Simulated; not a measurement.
An ordered 8-atom cell of LaSc3N4 on the wurtzite lattice (P3m1) (it has left that coordination) at its r2SCAN geometry, run in a PAW code at 4 levels of theory. Values at 0 K without nuclear motion; no magnetic order is allowed, and the phase may be a hypothetical one.

The PBE+SOC input:
```yaml
crystal:
  lattice:
    - [3.7917521086, 0.0, 0.0]
    - [-1.8958760543, 3.2837536509, 0.0]
    - [0.0, 0.0, 10.0991184394]
  atoms:
    - { symbol: Sc, position: [0.3333333333, 0.6666666667, 0.0167513932] }
    - { symbol: Sc, position: [0.3333333333, 0.6666666667, 0.4556644563] }
    - { symbol: Sc, position: [0.6666666667, 0.3333333333, 0.2337855458] }
    - { symbol: La, position: [0.6666666667, 0.3333333333, 0.7232005061] }
    - { symbol: "N", position: [0.3333333333, 0.6666666667, 0.2203227344] }
    - { symbol: "N", position: [0.3333333333, 0.6666666667, 0.6649060115] }
    - { symbol: "N", position: [0.6666666667, 0.3333333333, 0.4400860774] }
    - { symbol: "N", position: [0.6666666667, 0.3333333333, 0.9952832753] }
kpoints:
  mp_grid: { grid: [12, 12, 4] }
  band_path:
    path:
      - [0.0, 0.0, 0.0]
      - [0.5, 0.0, 0.0]
      - [0.3333333333, 0.3333333333, 0.0]
      - [0.0, 0.0, 0.5]
      - [0.5, 0.0, 0.5]
      - [0.3333333333, 0.3333333333, 0.5]
      - [0.0, 0.5, 0.0]
    npoints: 1
hamiltonian:
  xc: pbe
scf:
  occupations: { method: fixed }
  n_extra_bands: 12
magnetization:
  noncollinear: true
  spin_orbit: true
output:
  forces: true
  stress: true
  eigenvalues: true
```

Main results, then, where recorded, the levels near the gap in eV from the Fermi energy (columns number the bands from 0), one row a point of the path (Γ, M, K, A, L, H, M):
```
Crystal: 8 atoms, lattice volume = 125.746 Å³
Symmetry: 6 space group operations + 6 with time reversal
Magnetic group: BNS 156.50 (UNI 1280)
```
```
Basis set: ecut = 420 eV, 2469 PW (Γ)
Bands: 76, of which v1, the nominal top of the filled ones, is band 64 counted from 1 (63 counted from 0)
k-points: 69 of 576 (time reversal used)
Free energy (F): -14211.530604 eV
Fermi energy:    9.266865 eV
--- Forces (eV/Å), atoms counted from 1 ---
  atom   1  Sc      0.00000      0.00000    -0.07486
  atom   2  Sc      0.00000      0.00000    -0.01042
  atom   3  Sc      0.00000      0.00000    -0.02584
  atom   4  La      0.00000      0.00000      0.03263
  atom   5  N       0.00000      0.00000      0.03656
  atom   6  N       0.00000      0.00000      0.02160
  atom   7  N       0.00000      0.00000      0.05384
  atom   8  N       0.00000      0.00000    -0.03352
--- Stress (GPa, compression-positive) ---
        1.153570       0.000000       0.000000
        0.000000       1.153570       0.000000
        0.000000       0.000000       1.097088
  P = ⅓ Tr σ = 1.1347 GPa (11.347 kbar)
```
```tsv
band_54	band_55	band_56	band_57	band_58	band_59	band_60	band_61	band_62	band_63	band_64	band_65	band_66	band_67	band_68	band_69
-1.827	-1.827	-1.627	-1.627	-1.608	-1.608	-1.459	-1.459	-0.084	-0.084	2.278	2.278	3.126	3.126	3.130	3.130
-1.084	-1.084	-0.796	-0.796	-0.603	-0.603	-0.439	-0.439	-0.017	-0.017	2.249	2.249	2.908	2.908	2.977	2.977
-1.030	-1.023	-1.006	-0.983	-0.875	-0.874	-0.650	-0.634	-0.508	-0.371	2.009	2.022	2.416	2.517	2.702	2.730
-1.793	-1.793	-1.652	-1.652	-1.644	-1.644	-1.540	-1.540	-0.717	-0.717	2.563	2.563	3.307	3.307	3.318	3.318
-1.098	-1.098	-0.984	-0.984	-0.849	-0.849	-0.302	-0.302	-0.051	-0.051	2.418	2.418	2.944	2.944	2.950	2.950
-1.271	-1.250	-1.059	-1.059	-1.013	-1.003	-0.793	-0.791	-0.179	-0.026	2.083	2.090	2.138	2.162	2.514	2.533
-1.084	-1.084	-0.796	-0.796	-0.603	-0.603	-0.439	-0.439	-0.017	-0.017	2.249	2.249	2.908	2.908	2.977	2.977
```

The PBE+SOC gap is indirect, 2.01 eV (L–H (0.50 of the way from L) to K), below the direct gap of 2.11 eV at H.

r2SCAN. Against the first input these blocks differ (the band path and keys that only write files left aside):
```yaml
hamiltonian:
  xc: r2scan
scf:
  occupations: { method: fixed }
  n_extra_bands: 6
```
(magnetization left out)

```
Basis set: ecut = 500 eV, 3133 PW (Γ)
Bands: 38, of which v1, the nominal top of the filled ones, is band 32 counted from 1 (31 counted from 0)
k-points: 69 of 576 (time reversal used)
Free energy (F): -14240.116084 eV
Fermi energy:    9.132149 eV
--- Forces (eV/Å), atoms counted from 1 ---
  atom   1  Sc      0.00000      0.00000    -0.00499
  atom   2  Sc      0.00000      0.00000      0.00106
  atom   3  Sc      0.00000      0.00000      0.00065
  atom   4  La      0.00000      0.00000      0.00150
  atom   5  N       0.00000      0.00000      0.00130
  atom   6  N       0.00000      0.00000    -0.00092
  atom   7  N       0.00000      0.00000      0.00103
  atom   8  N       0.00000      0.00000      0.00063
--- Stress (GPa, compression-positive) ---
       -0.004096       0.000000       0.000000
        0.000000      -0.004096       0.000000
        0.000000       0.000000      -0.006132
  P = ⅓ Tr σ = -0.0048 GPa (-0.048 kbar)
```
```tsv
band_27	band_28	band_29	band_30	band_31	band_32	band_33	band_34
-1.913	-1.662	-1.662	-1.511	-0.091	2.654	3.518	3.518
-1.134	-0.790	-0.633	-0.422	0.000	2.554	3.281	3.330
-1.057	-1.000	-0.904	-0.638	-0.391	2.327	2.779	3.050
-1.890	-1.688	-1.688	-1.598	-0.692	2.923	3.705	3.705
-1.144	-1.049	-0.856	-0.277	-0.045	2.732	3.301	3.326
-1.327	-1.112	-1.038	-0.793	-0.066	2.402	2.457	2.865
-1.134	-0.790	-0.633	-0.422	0.000	2.554	3.281	3.330
```

The r2SCAN gap is indirect, 2.33 eV (M to K), below the direct gap of 2.47 eV at H. The mean stress is close to zero (0.00 GPa).

Question: In the first input these blocks are replaced (the band path and keys that only write files left aside):
```yaml
kpoints:
  mp_grid: { grid: [6, 6, 2] }
hamiltonian:
  xc: hse06
scf:
  occupations: { method: fixed }
  n_extra_bands: 6
```
(magnetization left out)
What comes out?

Answer:
```
Basis set: ecut = 420 eV, 2469 PW (Γ)
Bands: 38, of which v1, the nominal top of the filled ones, is band 32 counted from 1 (31 counted from 0)
k-points: 14 of 72 (time reversal used)
Exchange kernel: α = 0.2500, screened, ω = 0.2079 Å⁻¹, Wigner–Seitz truncation, v(0) = 1046.1306 eV·Å³, q-mesh 6×6×2
hybrid outer 1: dexx = +7.510e-2 eV, tail = 1.37e-4 eV
hybrid outer 2: dexx = +6.525e-6 eV, tail = 5.51e-8 eV, Δε = 5.70e-3 eV, ΔF = 9.59e-3 eV/Å
Free energy (F): -14211.147681 eV
Fermi energy:    8.723069 eV
--- Forces (eV/Å), atoms counted from 1 ---
  atom   1  Sc      0.00000      0.00000      0.15146
  atom   2  Sc      0.00000      0.00000      0.07882
  atom   3  Sc      0.00000      0.00000      0.12684
  atom   4  La      0.00000      0.00000    -0.18249
  atom   5  N       0.00000      0.00000    -0.11564
  atom   6  N       0.00000      0.00000      0.10004
  atom   7  N       0.00000      0.00000    -0.09864
  atom   8  N       0.00000      0.00000    -0.05967
--- Stress (GPa, compression-positive) ---
       -0.719604       0.000000       0.000000
        0.000000      -0.719604       0.000000
        0.000000       0.000000      -1.238319
  P = ⅓ Tr σ = -0.8925 GPa (-8.925 kbar)
```
```tsv
band_27	band_28	band_29	band_30	band_31	band_32	band_33	band_34
-2.116	-1.781	-1.781	-1.735	-0.098	3.289	4.427	4.427
-1.290	-0.913	-0.708	-0.443	0.000	3.190	4.095	4.159
-1.142	-1.089	-1.008	-0.708	-0.409	3.028	3.464	3.826
-2.098	-1.809	-1.801	-1.801	-0.743	3.615	4.412	4.673
-1.243	-1.198	-0.941	-0.296	-0.055	3.376	4.066	4.239
-1.463	-1.213	-1.113	-0.829	-0.082	3.091	3.168	3.646
-1.290	-0.913	-0.708	-0.443	0.000	3.190	4.095	4.159
```
The HSE06 gap is indirect, 3.03 eV (M to K), below the direct gap of 3.17 eV at H. With the atoms held, the mean pressure is -0.9 GPa (compression positive). (The program warns that its thresholds are loose for a hybrid's stress.)

PBE0. Against the first input these blocks differ (the band path and keys that only write files left aside):
```yaml
kpoints:
  mp_grid: { grid: [6, 6, 2] }
hamiltonian:
  xc: pbe0
scf:
  occupations: { method: fixed }
  n_extra_bands: 6
```
(magnetization left out)

```
Basis set: ecut = 420 eV, 2469 PW (Γ)
Bands: 38, of which v1, the nominal top of the filled ones, is band 32 counted from 1 (31 counted from 0)
k-points: 14 of 72 (time reversal used)
hybrid outer 1: dexx = +1.009e-1 eV, tail = 1.90e-4 eV
hybrid outer 2: dexx = +1.865e-5 eV, tail = 1.06e-7 eV, Δε = 8.10e-3 eV, ΔF = 9.41e-3 eV/Å
hybrid outer 3: dexx = +5.704e-9 eV, tail = 3.80e-9 eV, Δε = 1.10e-4 eV, ΔF = 4.75e-4 eV/Å
Free energy (F): -14211.008365 eV
Fermi energy:    8.366021 eV
--- Forces (eV/Å), atoms counted from 1 ---
  atom   1  Sc      0.00000      0.00000      0.16287
  atom   2  Sc      0.00000      0.00000      0.08615
  atom   3  Sc      0.00000      0.00000      0.13770
  atom   4  La      0.00000      0.00000    -0.18172
  atom   5  N       0.00000      0.00000    -0.12713
  atom   6  N       0.00000      0.00000      0.09559
  atom   7  N       0.00000      0.00000    -0.10772
  atom   8  N       0.00000      0.00000    -0.06559
--- Stress (GPa, compression-positive) ---
       -0.690406       0.000000       0.000000
        0.000000      -0.690406       0.000000
        0.000000       0.000000      -1.240172
  P = ⅓ Tr σ = -0.8737 GPa (-8.737 kbar)
```
```tsv
band_27	band_28	band_29	band_30	band_31	band_32	band_33	band_34
-2.159	-1.816	-1.816	-1.775	-0.100	3.971	5.161	5.161
-1.323	-0.940	-0.730	-0.457	0.000	3.891	4.813	4.888
-1.166	-1.109	-1.038	-0.722	-0.429	3.729	4.172	4.541
-2.141	-1.851	-1.836	-1.836	-0.763	4.304	5.109	5.410
-1.269	-1.230	-0.965	-0.308	-0.059	4.080	4.784	4.970
-1.496	-1.242	-1.136	-0.840	-0.094	3.787	3.877	4.363
-1.323	-0.940	-0.730	-0.457	0.000	3.891	4.813	4.888
```

PBE0 gives an indirect gap of 3.73 eV, from M to K; the least direct gap is 3.88 eV at H. The mean pressure at these positions is -0.9 GPa, compression counted positive. The stress of a hybrid is loosely converged here.

Small level splittings and stresses of the hybrids carry the error of their coarser meshes.

Totals of different functionals, or with and without spin-orbit coupling, can't be compared.

Only the levels marked +SOC include spin-orbit coupling.

The meshes of the hybrids are coarse, so their gaps aren't converged to the digits shown.

Timing: 7 timed runs behind this (inputs of 8 atoms) took 18 s to 2.7 min of wall time each (median 1.8 min), on 4 threads of Arm Neoverse V1. Among them: PBE band structure, 18 s; r2SCAN single point, 25 s; r2SCAN relaxation, 61 s; PBE relaxation, 1.8 min; HSE06 single point, 2.6 min; PBE0 single point, 2.7 min. Launch command: `dft run input.yaml --threads 4 --pin off --max-ram 6451MiB --backend cpu --events-out ev --progress --plain --runs-dir out`. Each time covers all that its run computed. The hosts were shared with other jobs. The program was a development build.
